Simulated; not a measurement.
Method: DFT PBE, scalar-relativistic, plane waves, PAW. Settings: cutoff 420 eV, Γ-centred meshes spaced at most about 0.3 Å⁻¹, and about 0.25 Å⁻¹ or finer for metals (2π included), Gaussian smearing. No spin polarisation.

All energies are static (0 K, no zero-point motion).

Two relaxed structures of NbPdSe3:

A.

```cif
data_structure
_symmetry_space_group_name_H-M 'P6/mmm'
_symmetry_Int_Tables_number 191
_cell_length_a 5.5122
_cell_length_b 5.5122
_cell_length_c 5.0752
_cell_angle_alpha 90.000
_cell_angle_beta 90.000
_cell_angle_gamma 120.000
_cell_volume 133.55
loop_
_atom_site_label
_atom_site_type_symbol
_atom_site_symmetry_multiplicity
_atom_site_Wyckoff_symbol
_atom_site_fract_x
_atom_site_fract_y
_atom_site_fract_z
_atom_site_occupancy
Nb1 Nb 1 b 0.00000 0.00000 0.50000 1
Pd1 Pd 1 a 0.00000 0.00000 0.00000 1
Se1 Se 3 g 0.50000 0.00000 0.50000 1
```

B.

```cif
data_structure
_symmetry_space_group_name_H-M 'P4mm'
_symmetry_Int_Tables_number 99
_cell_length_a 4.7650
_cell_length_b 4.7650
_cell_length_c 6.8350
_cell_angle_alpha 90.000
_cell_angle_beta 90.000
_cell_angle_gamma 90.000
_cell_volume 155.19
loop_
_atom_site_label
_atom_site_type_symbol
_atom_site_symmetry_multiplicity
_atom_site_Wyckoff_symbol
_atom_site_fract_x
_atom_site_fract_y
_atom_site_fract_z
_atom_site_occupancy
Nb1 Nb 1 a 0.00000 0.00000 0.71375 1
Pd1 Pd 1 b 0.50000 0.50000 0.68892 1
Se1 Se 2 c 0.00000 0.50000 0.55554 1
Se2 Se 1 a 0.00000 0.00000 0.04794 1
```

Question: Which form is favoured at zero pressure, and by what margin per atom?

Answer: B is lower, by 0.81 eV/atom. A has space group P6/mmm (No. 191), 26.7 Å³/atom and no gap on its mesh; B has space group P4mm (No. 99), 31.0 Å³/atom and no gap. Counting Se atoms around Nb and Pd (those within 1.25 times the shortest such distance or 1.15 times the sum of covalent radii, 1.27 where that leaves under three; a plus sign parts nearer from farther groups; the shortest distance is added where it exceeds 1.18 times the sum of covalent radii), A has Nb 6, Pd 12 from 3.7 Å and B has Nb 1+4, Pd 4. In A, around Nb lie 2 Pd at 2.54 Å and 6 Se at 2.76 Å; Pd has 2 Nb at 2.54 Å; Se is surrounded by 4 Se at 2.76 Å and 2 Nb at 2.76 Å. In B, around Nb lie 1 Se at 2.28 Å and 4 Se at 2.62 Å; Pd has 4 Se at 2.55 Å; Se on a site of symmetry 2mm has 2 Pd at 2.55 Å and 2 Nb at 2.62 Å; 1 more site not described. Both come from invented guesses.

Weakly bound directions are ill-defined at this level, which has no dispersion term (P4mm), and this can change margins and order among such cells. In P6/mmm, P4mm an odd number of electrons in the primitive cell allows no gap without spin; a larger cell or a magnetic state could open one. A magnetic state wasn't ruled out in cells without spin, among them P6/mmm, P4mm. Cells relaxed within their symmetry can be saddle points.
